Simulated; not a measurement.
input.yaml

```yaml
crystal:
  lattice:
    - [2.4263904717, 0.0, 0.0]
    - [-1.2131952358, 2.101315788, 0.0]
    - [0.0, 0.0, 7.8504340997]
  atoms:
    - { symbol: Mn, position: [1.0, 1.0, 0.0] }
    - { symbol: Mn, position: [1.0, 0.0, 0.5] }
    - { symbol: Mn, position: [0.3333333333, 0.6666666667, 0.25] }
    - { symbol: Mn, position: [0.6666666667, 0.3333333333, 0.75] }
hamiltonian:
  xc: r2scan
  pseudopotentials:
    kind: paw
    paw:
      Mn: "pseudopotentials/Mn.paw"
basis:
  ecutwfc: 500
  fft_grid_basis: typed
kpoints:
  mp_grid: { grid: [16, 16, 5], shift: [0, 0, 0] }
magnetization:
  spin_polarized: false
scf:
  occupations: { method: fermi_dirac, width: 0.1 }
  lower_state_search: "off"
output:
  stress: true
```

Output

```
Engine: dft, x86_64-unknown-linux-gnu
Pseudopotentials: kind: paw
Pseudopotential: Mn, paw, valence charge 15, recommended cutoff 500 eV (meta_gga) 
Functional definition: r2SCAN
  parameter k0 = 0.174
  parameter k1 = 0.065
  parameter a1 = 4.9479
  exchange = r2scan_x(k0 = k0, k1 = k1, a1 = a1)
  correlation = r2scan_c
Crystal: 4 atoms, lattice volume = 40.026 Å³
Basis set: ecut = 500 eV, 1031 PW (Γ), exchange–correlation on 72×72×240 points (64 copies of the dense FFT grid, shifted against one another)
Bands: 36, of which v1, the nominal top of the filled ones, is band 30 counted from 1 (29 counted from 0)
Symmetry: 24 space group operations
Space group: P63/mmc (ITA 194), of the structure as read, at distance tolerance 3.4e-5 Å
k-points: 90 of 1280
Non-local potential: Mn, projectors of the file, l = 0: 3, l = 1: 2, l = 2: 3, l = 3: 1
PAW form: soft (Blöchl's): semilocal exchange-correlation on the pseudo side does not see the compensation charge
PAW frozen core: Mn, regenerated for the run's functional (the file was generated under x = pbe(κ = 0.804, μ = 0.2195149727645171), c = pbe(β = 0.06672455060314922))
PAW one-centre angular grid: Mn, 590 points (default); XC on 160 Gauss nodes
Initial density: superposition of atomic densities (neutral atoms: chi_scale 0, normalization atom), corrected by the library's trained network
Initial wavefunctions: pseudopotential atomic-orbital guess
Functional: x = r2scan, c = r2scan; τ floored in thin density (d = 2e-4 eV/Å³)
SCF iter   1: F=-15613.811225 eV  HF=-15613.705771 eV  |F-HF|=1.05e-1  |Δ(HF+E_count)|=         —  Δρ=2.22e-2  dr2=1.02e-1  dr2_τ=2.23e-1  ethr=1.77e-3  ⟨swp⟩=5.1  Hψ=22874  notcnv=0  defer=17
automatic band count: the SCF goes on with 42 bands, as 36 were too few: the levels above may hold too much charge
SCF iter   2: F=-15613.786299 eV  HF=-15613.891226 eV  |F-HF|=1.05e-1  |Δ(HF+E_count)|=   1.85e-1  Δρ=1.69e-2  dr2=1.21e-1  dr2_τ=1.99e-3  ethr=1.70e-4  ⟨swp⟩=2.0  Hψ=8480  notcnv=0  defer=68
SCF iter   3: F=-15610.005568 eV  HF=-15614.048829 eV  |F-HF|=4.04e0  |Δ(HF+E_count)|=   1.58e-1  Δρ=9.05e-2  dr2=4.28e0  dr2_τ=3.94e-2  ethr=1.70e-4  ⟨swp⟩=2.9  Hψ=6509  notcnv=0  defer=68  recentre
SCF iter   4: F=-15613.888481 eV  HF=-15613.888934 eV  |F-HF|=4.53e-4  |Δ(HF+E_count)|=   1.60e-1  Δρ=6.87e-3  dr2=7.18e-3  dr2_τ=3.23e-4  ethr=1.70e-4  ⟨swp⟩=2.7  Hψ=6240  notcnv=0  defer=69
SCF iter   5: F=-15613.892469 eV  HF=-15613.893155 eV  |F-HF|=6.86e-4  |Δ(HF+E_count)|=   4.22e-3  Δρ=1.97e-3  dr2=1.02e-3  dr2_τ=4.28e-5  ethr=1.20e-5  ⟨swp⟩=2.3  Hψ=5573  notcnv=0  defer=68
SCF iter   6: F=-15613.893274 eV  HF=-15613.893298 eV  |F-HF|=2.48e-5  |Δ(HF+E_count)|=   1.43e-4  Δρ=3.35e-4  dr2=4.00e-5  dr2_τ=1.19e-6  ethr=1.71e-6  ⟨swp⟩=1.0  Hψ=4072  notcnv=0  defer=68
SCF iter   7: F=-15613.893319 eV  HF=-15613.893331 eV  |F-HF|=1.29e-5  |Δ(HF+E_count)|=   3.30e-5  Δρ=1.88e-4  dr2=1.57e-5  dr2_τ=1.25e-7  ethr=6.67e-8  ⟨swp⟩=1.4  Hψ=4109  notcnv=0  defer=68
SCF iter   8: F=-15613.893331 eV  HF=-15613.893331 eV  |F-HF|=3.89e-7  |Δ(HF+E_count)|=   8.37e-8  Δρ=3.43e-5  dr2=4.57e-7  dr2_τ=4.27e-9  ethr=2.61e-8  ⟨swp⟩=1.0  Hψ=3712  notcnv=0  defer=68
SCF iter   9: F=-15613.893331 eV  HF=-15613.893331 eV  |F-HF|=1.22e-7  |Δ(HF+E_count)|=   3.76e-9  Δρ=1.71e-5  dr2=1.35e-7  dr2_τ=1.36e-9  ethr=1.67e-10  ⟨swp⟩=4.1  Hψ=12361  notcnv=0
SCF iter  10: F=-15613.893331 eV  HF=-15613.893331 eV  |F-HF|=6.00e-9  |Δ(HF+E_count)|=   4.84e-9  Δρ=3.66e-6  dr2=6.51e-9  dr2_τ=6.46e-11  ethr=1.67e-10  ⟨swp⟩=4.0  Hψ=10717  notcnv=0
SCF 1 converged in 10 iterations: F = -15613.893331 eV  dr2 = 6.51e-9
SCF converged after 10 iterations
Free energy (F): -15613.893331 eV
Harris-Foulkes:  -15613.893331 eV  (|F-HF|=6.00e-9)
Internal energy: -15613.745196 eV  (E = F + TS)
E sigma→0 (E₀):  -15613.819264 eV
Entropy (-TS):   -0.148136 eV (-37.034 meV/atom)
Fermi energy:    21.912108 eV
--- Per-component energies (eV) ---
  E_band       = -608.420263
  E_kinetic    = 1243.887103
  E_local      = -5940.737388  (includes V_loc(G=0)·N_el)
  E_nonlocal   = 947.590815
  E_hartree    = 2494.490590
  E_xc         = -451.158134
  E_vxc        = -665.777575  (∫ρ·V_xc dr)
  E_paw        = -5221.870821  (= ΣΔE_a)
  E_vpaw       = -1228.400086  (= ΣTr[D̂ρ^β])
  E_aug_tail   = -0.000018  (compensation charges beyond the density's cutoff)
  E_vtau       = 46.036811  (kinetic-family band-sum trace: ∫τ·v_τ [+ j·A + Jᵃ·Aᵃ] dr)
  E_ewald      = -8684.815171
  E_core_change = -1.132172  (= ΣΔE_core)
  E_smearing   = -0.148136  (= −TS)
  E_closure    = -0.000000  (closes the sum)
  Σ components = -15613.893331   (vs F -15613.893331, Δ=0.00e0)
--- Stress (GPa, compression-positive) ---
       13.717866       0.000000       0.000000
        0.000000      13.717866       0.000000
        0.000000       0.000000      13.602136
  P = ⅓ Tr σ = 13.6793 GPa (136.793 kbar)
```

Command:

```sh
dft run input.yaml --threads 1 --pin off --max-ram 3584MiB --backend cpu --events-out ev --progress --plain --runs-dir out
```

On 1 thread of Intel(R) Xeon(R) Platinum 8259CL CPU @ 2.50GHz (Skylake/Cascade Lake) (shared host) this took about 26 s of wall time and 25 s of CPU time.
